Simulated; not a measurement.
Theory: DFT PBE, scalar-relativistic, plane waves, PAW, and for the lanthanide a 4f-in-core norm-conserving potential. All cells share a 690 eV cutoff and Γ-centred k meshes spaced at most about 0.3 Å⁻¹ (about 0.25 or finer for metals, 2π included). No spin polarisation.

Each guess is relaxed in cell and atoms at zero pressure, on a coarse mesh first where it starts far from rest and then on a converged one. The steps can't lower the symmetry of the start, but it can rise. Energies are static (0 K, no zero-point motion).

Two unrelaxed guesses for TmH₂:

Guess 1.

```yaml
crystal:
  lattice:
    - [4.00696, 0.00000, 0.00000]
    - [-2.00348, 3.47013, 0.00000]
    - [0.00000, 0.00000, 2.78290]
  atoms:
    - { symbol: Tm, position: [0.00000, 0.00000, 0.00000] }
    - { symbol: H, position: [0.33333, 0.66667, 0.43000] }
    - { symbol: H, position: [0.66667, 0.33333, 0.57000] }
```

Guess 2.

```yaml
crystal:
  lattice:
    - [0.00000, 2.56072, 2.56072]
    - [2.56072, 0.00000, 2.56072]
    - [2.56072, 2.56072, 0.00000]
  atoms:
    - { symbol: Tm, position: [0.00000, 0.00000, 0.00000] }
    - { symbol: H, position: [0.25000, 0.25000, 0.25000] }
    - { symbol: H, position: [0.75000, 0.75000, 0.75000] }
```

Question: Where do they end, and which end is lower?

Answer: Guess 2 ends lower, by 0.42 eV/atom. Guess 1: P-3m1 at 12.9 Å³/atom → P-3m1 at 12.2 Å³/atom; Guess 2: Fm-3m at 11.2 Å³/atom → Fm-3m (fluorite type) at 10.9 Å³/atom. Counting H atoms around Tm (those within 1.25 times the shortest such distance or 1.15 times the sum of covalent radii, 1.27 where that leaves under three), the end of guess 1 has Tm 6 and the end of guess 2 has Tm 8. End of guess 1. Conventional cell: a = 3.570 Å, c = 3.327 Å. Around Tm lie 6 H at 2.17 Å; H has 3 Tm at 2.17 Å, 3 H at 2.47 Å and 3 H at 2.84 Å. End of guess 2. Conventional cell: a = 5.073 Å. Around Tm lie 8 H at 2.20 Å; H is surrounded by 4 Tm at 2.20 Å and 6 H at 2.54 Å.

Cells without such a test can be saddle points. Shaken at random and relaxed again, the end of guess 2 came back. With hydrogen, zero-point motion can shift such differences by 10 meV/atom or more.

The lanthanide is trivalent by construction, without f bands, f moments or other valences.
